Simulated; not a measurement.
Cu Kα1 powder pattern (kinematic, no thermal factors).
| 2θ (°) | relative intensity |
| --- | --- |
| 11.76 | 14 |
| 23.65 | 12 |
| 33.19 | 1 |
| 35.33 | 85 |
| 35.80 | 27 |
| 41.16 | 100 |
| 48.39 | 2 |
| 49.62 | 2 |
| 59.30 | 33 |
| 59.94 | 28 |
| 64.75 | 3 |
| 70.95 | 11 |
| 71.24 | 20 |
| 71.82 | 11 |
| 74.72 | 16 |
| 75.87 | 3 |
| 79.94 | 3 |
| 85.36 | 5 |
| 89.34 | 10 |

The pattern is computed from a structure relaxed with the program, DFT PBE, scalar-relativistic, plane waves, PAW. No spin polarisation. Its elements are B, P.

**Question.** Give the structure.

**Answer.** B2P3.
Space group P-3m1 (No. 164). a = 3.114 Å, b = 3.114 Å, c = 7.518 Å, α = 90.00°, β = 90.00°, γ = 120.00°
```csv
atom,site,symmetry,x,y,z
B,2d,3m.,0.6667,0.3333,0.7954
P,2d,3m.,0.6667,0.3333,0.3129
P,1a,-3m.,0.0000,0.0000,0.0000
```

A pattern alone doesn't exclude other cells with like lines; this is the one computed.

Another cell of B2P3 relaxed alike, in P-62m, lies 152 meV/atom lower, so this cell isn't the stable form at this level.

The cell was found from a structure generator's guess, not taken from experiment. No dispersion correction is applied, so the spacing between layers, chains or molecules is poorly fixed.

Wall times with 5 atoms in the input, where recorded: PBE cell relaxation (2 runs), 79 s to 2.4 min each; PBE single point, 2.6 min. They ran on one thread of AMD EPYC (Zen 3) or Arm Neoverse V1. The times give a sense of scale, and aren't a controlled comparison. The hosts were shared, and the program was a development build.
